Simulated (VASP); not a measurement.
# AgO (Pm-3m) in VASP: a series of runs

One crystal, AgO, is run at these levels: PBE+D4; tasks: single point, relaxation of cell and atoms.

Everything below comes from runs of VASP 6.6.1. Logs are shortened: lines on timing, memory, paths and dates and some standing lists are left out, and cuts for length are marked.

### 1 The crystal as given

It takes space group Pm-3m (No. 221, cubic). Conventional cell: a = 2.859 Å, b = 2.859 Å, c = 2.859 Å, α = 90.00°, β = 90.00°, γ = 90.00°. Ag (site symmetry m-3m) is surrounded by 8 O at 2.48 Å. Around O (site symmetry m-3m) lie 8 Ag at 2.48 Å.

The cell was built by a generator and needn't be a form met in nature.

### 2 Single point, PBE+D4

Input file INCAR:

```
  ALGO = Normal
  EDIFF = 1E-7
  ENCUT = 520
  GGA = PE
  ISIF = 2
  ISMEAR = -1
  IVDW = 13
  LASPH = T
  LCHARG = F
  LREAL = F
  LWAVE = F
  NBANDS = 16
  NELM = 80
  PREC = Accurate
  SIGMA = 0.1
```

Input file KPOINTS:

```
k-points
0
Gamma
  6 6 6
```

Input file POSCAR:

```
AgO
1.0
    2.8594308328      0.0000000000      0.0000000000
    0.0000000000      2.8594308328      0.0000000000
    0.0000000000      0.0000000000      2.8594308328
Ag O
1 1
Direct
    0.0000000000      0.0000000000      0.0000000000
    0.5000000000      0.5000000000      0.5000000000
```

Potentials or basis: VASP PAW PBE potentials, release 64 (Ag, O).

Run with:

```sh
cat potpaw_PBE.64/Ag/POTCAR potpaw_PBE.64/O/POTCAR > POTCAR
mpirun -np 1 vasp_std > vasp.out
```

OUTCAR:

```text
EDIFF = 1E-7
   ENCUT = 520
   GGA = PE
   ISIF = 2
   ISMEAR = -1
   IVDW = 13
   LASPH = T
   LREAL = F
   NELM = 80
   PREC = Accurate

 ion  position               nearest neighbor table
   1  0.000  0.000  0.000-   2 2.48   2 2.48   2 2.48   2 2.48   2 2.48   2 2.48   2 2.48   2 2.48

   2  0.500  0.500  0.500-   1 2.48   1 2.48   1 2.48   1 2.48   1 2.48   1 2.48   1 2.48   1 2.48

  LATTYP: Found a simple cubic cell.
 ALAT       =     2.8594308328

  Lattice vectors:

 A1 = (   2.8594308328,   0.0000000000,   0.0000000000)
 A2 = (   0.0000000000,   2.8594308328,   0.0000000000)
 A3 = (   0.0000000000,   0.0000000000,   2.8594308328)

Analysis of symmetry for initial positions (statically):
=====================================================================
 Subroutine PRICEL returns:
 Original cell was already a primitive cell.

 Routine SETGRP: Setting up the symmetry group for a
 simple cubic supercell.

 Subroutine GETGRP returns: Found 48 space group operations
 (whereof 48 operations were pure point group operations)
 out of a pool of 48 trial point group operations.

The static configuration has the point symmetry O_h .

Analysis of symmetry for dynamics (positions and initial velocities):
=====================================================================
 Subroutine PRICEL returns:
 Original cell was already a primitive cell.

 Routine SETGRP: Setting up the symmetry group for a
 simple cubic supercell.

 Subroutine GETGRP returns: Found 48 space group operations
 (whereof 48 operations were pure point group operations)
 out of a pool of 48 trial point group operations.

The dynamic configuration has the point symmetry O_h .

 Subroutine INISYM returns: Found 48 space group operations
 (whereof 48 operations are pure point group operations),
 and found     1 'primitive' translations

----------------------------------------------------------------------------------------

                                     Primitive cell

  volume of cell :      23.3797

  direct lattice vectors                    reciprocal lattice vectors
     2.859430833  0.000000000  0.000000000     0.349719947  0.000000000  0.000000000
     0.000000000  2.859430833  0.000000000     0.000000000  0.349719947  0.000000000
     0.000000000  0.000000000  2.859430833     0.000000000  0.000000000  0.349719947

  length of vectors
     2.859430833  2.859430833  2.859430833     0.349719947  0.349719947  0.349719947

  position of ions in fractional coordinates (direct lattice)
     0.000000000  0.000000000  0.000000000
     0.500000000  0.500000000  0.500000000

  ion indices of the primitive-cell ions
   primitive index   ion index
                 1           1
                 2           2

----------------------------------------------------------------------------------------

 KPOINTS: k-points

Automatic generation of k-mesh.
 Grid dimensions read from file:
 generate k-points for:    6    6    6

 Generating k-lattice:

  Cartesian coordinates                     Fractional coordinates (reciprocal lattice)
     0.058286658  0.000000000  0.000000000     0.166666667  0.000000000  0.000000000
     0.000000000  0.058286658  0.000000000     0.000000000  0.166666667  0.000000000
     0.000000000  0.000000000  0.058286658     0.000000000  0.000000000  0.166666667

  Length of vectors
     0.058286658  0.058286658  0.058286658

  Shift w.r.t. Gamma in fractional coordinates (k-lattice)
     0.000000000  0.000000000  0.000000000

 Subroutine IBZKPT returns following result:
 ===========================================

 Found     20 irreducible k-points:

 Following reciprocal coordinates:
            Coordinates               Weight
  0.000000  0.000000  0.000000      1.000000
  0.166667  0.000000  0.000000      6.000000
  0.333333  0.000000  0.000000      6.000000
  0.500000  0.000000  0.000000      3.000000
  0.166667  0.166667  0.000000     12.000000
  0.333333  0.166667  0.000000     24.000000
[... 12 lines left out ...]
  0.500000  0.500000  0.333333      6.000000
  0.500000  0.500000  0.500000      1.000000
   k-points           NKPTS =     20   k-points in BZ     NKDIM =     20   number of bands    NBANDS=     16
   number of dos      NEDOS =    301   number of ions     NIONS =      2
   total plane-waves  NPLWV =  13824
   dimension x,y,z NGX =    24 NGY =   24 NGZ =   24
   dimension x,y,z NGXF=    48 NGYF=   48 NGZF=   48
   ions per type =               1   1
   NGX,Y,Z   is equivalent  to a cutoff of  13.95, 13.95, 13.95 a.u.
   NGXF,Y,Z  is equivalent  to a cutoff of  27.91, 27.91, 27.91 a.u.
 SYSTEM =  unknown system
   PREC   = accura    normal or accurate (medium, high low for compatibility)
   ISTART =      0    job   : 0-new  1-cont  2-samecut
   ICHARG =      2    charge: 1-file 2-atom 10-const
   ISPIN  =      1    spin polarized calculation?
   LNONCOLLINEAR =      F non collinear calculations
   LSORBIT =      F    spin-orbit coupling
   LASPH  =      T    aspherical Exc in radial PAW
   ENCUT  =  520.0 eV  38.22 Ry    6.18 a.u.   5.32  5.32  5.32*2*pi/ulx,y,z
   NELM   =     80;   NELMIN=  2; NELMDL= -5     # of ELM steps
   EDIFF  = 0.1E-06   stopping-criterion for ELM
   LREAL  =      F    real-space projection
   EDIFFG = 0.1E-05   stopping-criterion for IOM
   NSW    =      0    number of steps for IOM
   IBRION =     -1    ionic relax: 0-MD 1-quasi-New 2-CG
   NFREE  =      0    steps in history (QN), initial steepest desc. (CG)
   ISIF   =      2    stress and relaxation
   ISYM   =      2    0-nonsym 1-usesym 2-fastsym
   POTIM  = 0.5000    time-step for ionic-motion
   TEBEG  =    0.0;   TEEND  =   0.0 temperature during run
   PSTRESS=    0.0 pullay stress
   NELECT =      17.0000    total number of electrons
   NUPDOWN=      -1.0000    fix difference up-down
   EMIN   =  10.00;   EMAX   =-10.00  energy-range for DOS
   EFERMI =   0.00;   METHOD = LEGACY
   ISMEAR =    -1;   SIGMA  =   0.10  broadening in eV -4-tet -1-fermi 0-gaus
   EFERMI_NEDOS =   21; number of points for ismear=-14 and -15
   IALGO  =     38    algorithm
   IMIX   =      4    mixing-type and parameters
     AMIX     =   0.40;   BMIX     =  1.00
     AMIX_MAG =   1.60;   BMIX_MAG =  1.00
  volume/ion in A,a.u.               =      11.69        78.89
  Fermi-wavevector in a.u.,A,eV,Ry     =   1.472126  2.781914 29.485919  2.167154
  Thomas-Fermi vector in A             =   2.587178
   LORBIT       =      0    0 simple, 1 ext, 2 COOP (PROOUT), +10 PAW based schemes
   GGA     = PE    functional components
   LHFCALC =     F    Hartree Fock is set to
   AEXX    =    0.0000 exact exchange contribution
   IVDW    =    13    specifies the selected vdW correction
   LEPSILON=     F    determine dielectric tensor
   LRPA    =     F    only Hartree local field effects (RPA)
 non-spin polarized calculation
  energy-cutoff  :      520.00
  volume of cell :       23.38
 maximum number of plane-waves:       645
 NGX is ok and might be reduce to    24
   NGX = 11   NGY = 11   NGZ = 11

 number of electron      17.0000000 magnetization

 Free energy of the ion-electron system (eV)
  ---------------------------------------------------
  ext. energy  EPLUGINS =         0.00000000
  ---------------------------------------------------
  free energy    TOTEN  =        -7.05267911 eV

  energy without entropy =       -6.95723674  energy(sigma->0) =       -7.00495792

 E-fermi :   6.4232     XC(G=0): -12.4322

 val. band max:        6.3966761535   @ k =   0.3333   0.3333   0.1667
 cond. band min:       6.4402086028   @ k =   0.3333   0.1667   0.1667
 fundamental gap:      0.0435324492
 Fermi energy:         6.4231691463

 k-point     1 :       0.0000    0.0000    0.0000
  band No.  band energies     occupation
      1     -11.4780      2.00000
      2       1.8070      2.00000
      3       1.8070      2.00000
      4       4.1761      2.00000
      5       4.1761      2.00000
      6       4.1761      2.00000
[... 8 lines left out ...]
     15      24.7286      0.00000
     16      32.9501      0.00000

 k-point     2 :       0.1667    0.0000    0.0000
  band No.  band energies     occupation
      1     -11.3067      2.00000
      2       1.6833      2.00000
      3       1.8746      2.00000
      4       3.4222      2.00000
      5       3.4222      2.00000
      6       3.9397      2.00000
[... 8 lines left out ...]
     15      26.8137      0.00000
     16      31.5991      0.00000

 k-point     3 :       0.3333    0.0000    0.0000
  band No.  band energies     occupation
      1     -10.9338      2.00000
      2       0.5560      2.00000
      3       2.0137      2.00000
      4       2.6861      2.00000
      5       2.6861      2.00000
      6       4.2415      2.00000
[... 8 lines left out ...]
     15      29.8647      0.00000
     16      30.2521      0.00000

 k-point     4 :       0.5000    0.0000    0.0000
  band No.  band energies     occupation
      1     -10.7289      2.00000
      2      -0.0798      2.00000
      3       2.0852      2.00000
      4       2.4131      2.00000
      5       2.4131      2.00000
      6       4.2636      2.00000
[... 8 lines left out ...]
     15      29.8370      0.00000
     16      31.6440      0.00000
[... 248 lines left out ...]
 k-point    18 :       0.5000    0.3333    0.3333
  band No.  band energies     occupation
      1     -10.1425      2.00000
      2       0.8021      2.00000
      3       0.8602      2.00000
      4       1.6007      2.00000
      5       3.9373      2.00000
      6       4.3516      2.00000
[... 8 lines left out ...]
     15      26.3785      0.00000
     16      27.7854      0.00000

 k-point    19 :       0.5000    0.5000    0.3333
  band No.  band energies     occupation
      1     -10.0086      2.00000
      2       0.6556      2.00000
      3       0.6556      2.00000
      4       0.9110      2.00000
      5       4.1834      2.00000
      6       4.8812      2.00000
[... 8 lines left out ...]
     15      27.0219      0.00000
     16      27.0219      0.00000

 k-point    20 :       0.5000    0.5000    0.5000
  band No.  band energies     occupation
      1      -9.8507      2.00000
      2       0.3422      2.00000
      3       0.3422      2.00000
      4       0.3422      2.00000
      5       4.8928      2.00000
      6       4.8928      2.00000
[... 8 lines left out ...]
     15      26.8957      0.00000
     16      26.8957      0.00000

------------------------ aborting loop because EDIFF is reached ----------------------------------------

  DFT-D4 for vdW energy calculation

  Edisp (eV):   -0.75725

  FORCE on cell =-STRESS in cart. coord.  units (eV):
  Direction    XX          YY          ZZ          XY          YZ          ZX
  --------------------------------------------------------------------------------------
  -------------------------------------------------------------------------------------
  Total      -0.05480    -0.05480    -0.05480     0.00000     0.00000     0.00000
  in kB      -3.75548    -3.75548    -3.75548     0.00000     0.00000     0.00000
  external pressure =       -3.76 kB  Pullay stress =        0.00 kB

 VOLUME and BASIS-vectors are now :
 -----------------------------------------------------------------------------
  energy-cutoff  :      520.00
  volume of cell :       23.38
      direct lattice vectors                 reciprocal lattice vectors
     2.859430833  0.000000000  0.000000000     0.349719947  0.000000000  0.000000000
     0.000000000  2.859430833  0.000000000     0.000000000  0.349719947  0.000000000
     0.000000000  0.000000000  2.859430833     0.000000000  0.000000000  0.349719947

 POSITION                                       TOTAL-FORCE (eV/Angst)
 -----------------------------------------------------------------------------------
      0.00000      0.00000      0.00000         0.000000      0.000000      0.000000
      1.42972      1.42972      1.42972         0.000000      0.000000      0.000000
 -----------------------------------------------------------------------------------
    total drift:                                0.000000      0.000000     -0.000000

  FREE ENERGIE OF THE ION-ELECTRON SYSTEM (eV)
  ---------------------------------------------------
  free  energy   TOTEN  =        -7.8099280613 eV

  energy  without entropy=       -7.7144856822  energy(sigma->0) =       -7.76220687
```

It took 6.2 s on 1 thread of Intel Xeon Platinum 8559C (Emerald Rapids), shared host; peak memory 0.13 GiB.

Results:

| Item | Value |
| --- | --- |
| Free energy | -7.8099 eV |
| Pressure | -0.4 GPa |
| Band gap on the k mesh | none (metal or under the smearing width) |
| Dispersion energy per atom | -0.379 eV |

Levels at points of the mesh, in eV from the Fermi level:
```csv
k point,band 6,band 7,band 8,band 9,band 10,band 11,band 12,band 13
"(0.00, 0.00, 0.00)",-2.25,-1.55,-1.55,-1.55,0.26,16.49,16.49,18.31
"(0.50, 0.00, 0.00)",-2.16,-1.41,0.36,0.36,6.04,7.22,15.10,16.84
"(0.50, 0.50, 0.00)",-2.91,-2.91,-1.58,-0.96,6.37,10.42,10.42,16.68
"(0.50, 0.50, 0.50)",-1.53,0.46,0.46,0.46,7.69,7.69,7.69,13.34
```

Caveat: the k mesh is coarse (spacing up to 0.37 Å⁻¹), so the values aren't converged; an odd number of electrons without spin polarisation forces a metal; a magnetic or distorted state may lie lower; pairwise dispersion overbinds metals, which lowers pressure and volume.

### 3 Relaxation of cell and atoms, PBE+D4

This run uses another cell than the first one, of 15.02 Å³/atom, 1.284 times its volume.

Input file INCAR:

```
  PREC = Accurate
  ENCUT = 600
  EDIFF = 1E-6
  ISMEAR = -1
  SIGMA = 0.1
  LREAL = F
  LASPH = T
  NELM = 100
  ALGO = Normal
  ISIF = 3
  LWAVE = F
  LCHARG = F
  GGA = PE
  IVDW = 13
  IBRION = 2
  NSW = 60
  EDIFFG = -0.01
```

Input file KPOINTS:

```
Automatic mesh
0
Gamma
  6 6 6
```

Input file POSCAR:

```
AgO
1.0
    3.1082690000      0.0000000000      0.0000000000
    0.0000000000      3.1082690000      0.0000000000
    0.0000000000      0.0000000000      3.1082690000
Ag O
1 1
Direct
    0.0000000000      0.0000000000      0.0000000000
    0.5000000000      0.5000000000      0.5000000000
```

Potentials or basis: VASP PAW PBE potentials, release 64 (Ag, O).

Run with:

```sh
cat potpaw_PBE.64/Ag/POTCAR potpaw_PBE.64/O/POTCAR > POTCAR
mpirun -np 1 vasp_std > vasp.out
```

Wall time 17 s (1 thread of Intel Xeon Platinum 8559C (Emerald Rapids), shared host); peak memory 0.16 GiB.

It converged, with:

```yaml
Free_energy: -7.8217 eV
Relaxed_volume: 11.66 Å³/atom
Relaxed_cell: a = 2.857 Å, b = 2.857 Å, c = 2.857 Å, α = 90.00°, β = 90.00°, γ = 90.00°
Space_group_after_relaxing_to_0.05_Å: Pm-3m (No. 221)
Energy_gained_by_relaxing: 249.9 meV/atom
Ionic_steps: 3
Pressure_after_relaxing: 0.0 GPa
Band_gap_on_the_k_mesh: none (metal or under the smearing width)
Dispersion_energy_per_atom: -0.380 eV
```

Step by step:
| step | energy change (eV) | largest force (eV/Å) | pressure (GPa) | volume (Å³) |
| --- | --- | --- | --- | --- |
| 1 | 0.0000 | 0.0000 | -18.24 | 30.03 |
| 2 | -0.4996 | 0.0000 | 0.72 | 23.20 |
| 3 | -0.4998 | 0.0000 | -0.01 | 23.31 |

Final structure:
```
Ag O
1.0
     2.85674    0.00000    0.00000
     0.00000    2.85674    0.00000
     0.00000    0.00000    2.85674
Ag O
1 1
Direct
  0.00000 0.00000 0.00000
  0.50000 0.50000 0.50000
```

Levels at points of the mesh, in eV from the Fermi level:
```
           k point  band 7  band 8  band 9  band 10  band 11  band 12
(0.00, 0.00, 0.00)   -1.56   -1.56   -1.56     0.27    16.51    16.51
(0.50, 0.00, 0.00)   -1.41    0.36    0.36     6.06     7.24    15.11
(0.50, 0.50, 0.00)   -2.92   -1.58   -0.96     6.38    10.44    10.44
(0.50, 0.50, 0.50)    0.46    0.46    0.46     7.70     7.70     7.70
```

Caveat: the volume moved by over 15 % at a fixed basis, so the end points are rough; an odd number of electrons without spin polarisation forces a metal; a magnetic or distorted state may lie lower; pairwise dispersion overbinds metals, which lowers pressure and volume.
